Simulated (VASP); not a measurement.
Input of a VASP 6.6.1 run:

File INCAR:

```
ALGO     = Normal         # electronic algorithm
DIPOL    = 0.5 0.5 0.500
EDIFF    = 1E-6           # SCF threshold, eV
EDIFFG   = -0.01          # ionic threshold
ENCUT    = 520            # plane-wave cutoff, eV
IBRION   = 2              # ionic algorithm
IDIPOL   = 3            
ISIF     = 2              # what is computed and relaxed
ISMEAR   = 0              # smearing method
KPAR     = 2            
LASPH    = True           # aspherical terms in the spheres
LCHARG   = False          # write CHGCAR
LDIPOL   = True         
LMIXTAU  = True         
LREAL    = False          # projectors in reciprocal space
LWAVE    = False          # write WAVECAR
METAGGA  = R2SCAN         # meta-GGA
NELM     = 120            # most SCF steps
NSW      = 90             # ionic steps
PREC     = Accurate       # precision mode
SIGMA    = 0.03           # smearing width, eV
```

The input KPOINTS:

```
k-points
0
Gamma
  7 7 1
```

Contents of POSCAR:

```
Mg2Si
1.0
    4.4740767100      0.0000000000      0.0000000000
   -2.2370384100      3.8746640900      0.0000000000
    0.0000000000      0.0000000000     23.1326029100
Mg Si
6 3
Direct
    0.0000000000      0.0000000000      0.3026032100
    0.3333330000      0.6666670000      0.3815619300
    0.6666670000      0.3333330000      0.4605206400
    0.0000000000      0.0000000000      0.5394793600
    0.3333330000      0.6666670000      0.6184380700
    0.6666670000      0.3333330000      0.6973967900
    0.6666670000      0.3333330000      0.3420804100
    0.3333330000      0.6666670000      0.5000021600
    0.0000000000      0.0000000000      0.6579195900
```

Potentials or basis: VASP PAW PBE potentials, release 64 (Mg, Si).

Launch:

```console
$ cat potpaw_PBE.64/Mg/POTCAR potpaw_PBE.64/Si/POTCAR > POTCAR
$ mpirun -np 2 vasp_std > vasp.out
```

(1) Estimate the band gap on the k mesh.

(2) Estimate the energy gained by relaxing.

## Answers

(1) 0.90 eV, indirect (least direct gap 1.72 eV).

(2) 16.0 meV/atom.

The r2SCAN relaxation behind this (9 atoms in its input) took 17 min of wall time on 2 MPI ranks of Intel Xeon 6975P-C (Granite Rapids). The host was shared with other jobs, which can slow a run.
